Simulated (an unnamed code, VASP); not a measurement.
**GaAs: VASP beside the unnamed code**

```
Ga As
1.0
     4.02370    0.00000    0.00000
    -2.01185    3.48463    0.00000
     0.00000    0.00000   17.58750
Ga As
1 1
Direct
  0.33333 0.66667 0.26084
  0.66667 0.33333 0.22743
```

Alike in both runs: task single point; functional PBE; dispersion D3(BJ); k mesh 9 × 9 × 1; occupations gaussian, width 0.05 eV; no spin polarisation.

|  | VASP | unnamed code |
| --- | --- | --- |
| version | VASP 6.6.1 | unnamed code |
| potentials or method | VASP PAW PBE potentials, release 64 (Ga_d, As) | scalar-relativistic, plane waves, PAW |
| plane-wave cutoff (eV) | 520 | 420 |
| valence electrons in the cell | 18 | 28 |

The unnamed code gave:

* gap on the k mesh at the Fermi level (eV): 1.23
* least direct gap on the mesh (eV): 1.32
* rms of the force components (eV/Å): 0.000

**Question.** What did VASP give for the same quantities?

**Answer.** gap on the k mesh at the Fermi level (eV): 1.22; least direct gap on the mesh (eV): 1.31; rms of the force components (eV/Å): 0.008.

Atom by atom the forces differ by 0.008 eV/Å (rms over components). The two sets of potentials don't hold the same shells in valence.

Time and hardware:

- unnamed code: 4.2 s of wall time on 1 thread of an Intel Xeon 6975P-C (Granite Rapids), started by `dft run input.yaml --threads 1 --pin off --max-ram 3072MiB --backend cpu --events-out ev --progress --plain --runs-dir out`.

Each time is that of a single run on a host shared with other jobs, which can slow it. A time includes anything else that the run computed. The unnamed code was a development build.
